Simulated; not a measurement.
All numbers below come from an electronic-structure code, DFT PBE, scalar-relativistic, plane waves, PAW. Settings: cutoff 420 eV, Γ-centred meshes spaced at most about 0.3 Å⁻¹, and about 0.25 Å⁻¹ or finer for metals (2π included), Gaussian smearing. No spin polarisation in the final relaxations.

These are static total energies at zero pressure.

Two relaxed structures of CsTaS2:

A.

```
Cs Ta S
1.0
     3.61560    0.00000    0.00000
    -1.80780    3.13120    0.00000
     0.00000    0.00000    8.23583
Cs Ta S
1 1 2
Direct
  0.00000 0.00000 0.50000
  0.00000 0.00000 0.00000
  0.66667 0.33333 0.17550
  0.33333 0.66667 0.82450
```

B.

```
Cs Ta S
1.0
     6.13775    0.00000    0.00000
     0.00000    3.62553    0.00000
    -3.04876    0.00000    8.65687
Cs Ta S
2 2 4
Direct
  0.78748 0.75000 0.07660
  0.21252 0.25000 0.92340
  0.70111 0.75000 0.51157
  0.29889 0.25000 0.48843
  0.67804 0.25000 0.69906
  0.15917 0.75000 0.63435
  0.32196 0.75000 0.30094
  0.84083 0.25000 0.36565
```

**Question.** Which form is favoured at zero pressure, and by what margin per atom?

**Answer.** B is lower, by 97 meV/atom. A has space group P-3m1 (No. 164), 23.3 Å³/atom and no gap on its mesh; B has space group P2_1/m (No. 11), 24.1 Å³/atom and no gap. Counting S atoms around Cs and Ta (those within 1.25 times the shortest such distance or 1.15 times the sum of covalent radii; a plus sign parts nearer from farther groups), A has Cs 6, Ta 6 and B has Cs 3+2, Ta 6. The lower one is the more open, so pressure narrows the difference. Both come from invented guesses. A third cell relaxed alike, in P-6m2, lies 32 meV/atom below the lower of the two.

Spin–orbit coupling, which can matter for Ta, is left out. Cells relaxed within their symmetry can be saddle points. The P2_1/m cell of CsTaS2 came from shaking the P-3m1 one.

Run times: 3 of the runs behind this (PBE cell relaxation; inputs of 4 to 8 atoms) took 20 s to 2.6 min of wall time each, on one thread of Intel Xeon 6975P-C (Granite Rapids). Launch command: `dft run input.yaml --threads 1 --pin off --max-ram 2560MiB --backend cpu --events-out ev --progress --plain --runs-dir out`. The hosts were shared with other jobs. The program was a development build.
